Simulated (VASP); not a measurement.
Input of a VASP 6.6.1 run:

POSCAR

```
LaSb
1.0
    0.0000000000      3.5402289764      3.5402289764
    3.5402289764      0.0000000000      3.5402289764
    3.5402289764      3.5402289764      0.0000000000
La Sb
1 1
Direct
    0.0000000000      0.0000000000      0.0000000000
    0.2500000000      0.2500000000      0.2500000000
```

The input INCAR.step1:

```
SYSTEM = LaSb
ALGO = Normal ; EDIFF = 1E-4
ENCUT = 520 ; GGA = PE
ISMEAR = 0 ; LASPH = .TRUE.
LCHARG = .FALSE. ; LREAL = .FALSE.
LWAVE = .TRUE. ; NBANDS = 15
NELM = 100 ; PREC = Accurate
SIGMA = 0.01
```

File INCAR.step2:

```
SYSTEM = LaSb
ALGO = Normal ; EDIFF = 1E-7
ENCUT = 520 ; ISIF = 2
ISMEAR = 0 ; ISTART = 1
LASPH = .TRUE. ; LCHARG = .FALSE.
LMIXTAU = .TRUE. ; LREAL = .FALSE.
LWAVE = .FALSE. ; METAGGA = R2SCAN
NBANDS = 15 ; NELM = 100
PREC = Accurate ; SIGMA = 0.01
```

File KPOINTS:

```
k-points
0
G
  6 6 6
  0 0 0
```

Potentials or basis: VASP PAW PBE potentials, release 64 (La, Sb).

The run is started by

```sh
$ cat potpaw_PBE.64/La/POTCAR potpaw_PBE.64/Sb/POTCAR > POTCAR
$ cp INCAR.step1 INCAR
$ mpirun -np 1 vasp_std > vasp.out
$ cp INCAR.step2 INCAR
$ mpirun -np 1 vasp_std > vasp.out
```

Q: What does it give for the band gap on the k mesh?

A: 1.46 eV, direct.

Q: What does it give for the pressure?

A: 3.3 GPa.

Caveat: the PAW data sets were made with another functional, which shifts forces and pressure a little; spin-orbit coupling is left out, which moves the levels of the heavy elements. A k mesh can miss the band edges.

The r2SCAN single point behind this (2 atoms in its input) took 27 min of wall time on one MPI rank of Intel Xeon Platinum 8175M (Skylake/Cascade Lake). The host was shared with other jobs, which can slow a run.
